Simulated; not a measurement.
The cell is AlGaN2, ordered on the zincblende lattice (Cm) with 8 atoms a cell; cell and atoms were relaxed with r2SCAN. The symmetry is Cm (No. 8, monoclinic); conventional cell a = 10.399 Å, b = 3.137 Å, c = 5.426 Å, β = 100.1°, 10.89 Å³ an atom. Al is surrounded by 4 N at 1.89 Å; Ga is surrounded by 4 N at 1.95 Å; Al is surrounded by 4 N at 1.88–1.90 Å; Ga is surrounded by 4 N at 1.94–1.96 Å; N is surrounded by 2 Al at 1.89 Å and 2 Ga at 1.95 Å; N is surrounded by 3 Al at 1.89–1.90 Å and 1 Ga at 1.96 Å; N is surrounded by 1 Al at 1.88 Å and 3 Ga at 1.94–1.95 Å.

```
Al Ga N
1.0
     5.19964   -1.56843   -0.00350
     5.19964    1.56843   -0.00350
    -0.94899    0.00000    5.34196
Al Ga N
2 2 4
Direct
  0.99900 0.99900 0.99862
  0.25099 0.25099 0.75217
  0.50104 0.50104 0.50225
  0.74902 0.74902 0.24716
  0.55819 0.55819 0.17865
  0.06674 0.06674 0.69737
  0.81429 0.81429 0.92992
  0.31072 0.31072 0.44386
```

4 runs of a plane-wave code on this cell differ in the functional (and in the settings that go with it). Levels are in eV from each run's valence top; v1 is the last filled band, c1 the first empty one.

Run A, mean stress -0.4 GPa (compression positive):
```
point     v2     v1    c1    c2
    Γ  -0.06   0.00  4.86  7.74
    C  -1.72  -1.09  7.73  7.76
   Y₂  -0.45  -0.28  5.32  7.07
   M₂  -0.70  -0.25  7.26  7.41
    D  -1.22  -1.02  5.93  6.13
    A  -0.58  -0.56  7.27  7.57
```

Run B, mean stress 0.0 GPa (compression positive):
```
point     v2     v1    c1    c2
    Γ  -0.06   0.00  3.36  6.17
    C  -1.61  -1.03  6.23  6.27
   Y₂  -0.42  -0.27  3.95  5.43
   M₂  -0.65  -0.24  5.76  5.92
    D  -1.14  -0.97  4.53  4.71
    A  -0.54  -0.52  5.63  6.02
```

Run C, mean stress +5.4 GPa (compression positive):
```
point     v2     v1    c1    c2
    Γ  -0.05   0.00  2.84  5.58
    C  -1.57  -1.00  5.64  5.68
   Y₂  -0.41  -0.27  3.45  4.86
   M₂  -0.62  -0.25  5.21  5.32
    D  -1.10  -0.95  3.99  4.19
    A  -0.54  -0.53  5.07  5.42
```

Run D, mean stress -0.3 GPa (compression positive):
```
point     v2     v1    c1    c2
    Γ  -0.06   0.00  4.15  6.99
    C  -1.70  -1.08  6.98  7.02
   Y₂  -0.44  -0.28  4.59  6.33
   M₂  -0.69  -0.24  6.52  6.66
    D  -1.21  -1.01  5.20  5.39
    A  -0.57  -0.55  6.53  6.82
```

Question: Match the runs to PBE, r2SCAN, HSE06, PBE0.

Answer: A is PBE0, B is r2SCAN, C is PBE, D is HSE06. In order of the gap: PBE 2.84, r2SCAN 3.36, HSE06 4.15, PBE0 4.86 eV. The stress vanishes for r2SCAN, which relaxed the cell.

These are computed values for a spin-unpolarised cell that may be hypothetical; none is a measurement.

The runs are scalar-relativistic, without spin-orbit coupling.

The stress of a hybrid is loosely converged in these runs.

The meshes of the hybrids are coarse, so their gaps aren't converged to the digits shown.

Wall time of the runs with 8 atoms in the input: PBE band structure, 13 s; r2SCAN single point, 23 s; r2SCAN relaxation, 67 s; PBE relaxation, 73 s; PBE0 single point, 3.5 min; HSE06 single point, 3.5 min. They ran on 4 threads of Arm Neoverse V1. Launch command: `dft run input.yaml --threads 4 --pin off --max-ram 6451MiB --backend cpu --events-out ev --progress --plain --runs-dir out`. Each time covers all that its run computed. The hosts were shared with other jobs. The program was a development build.
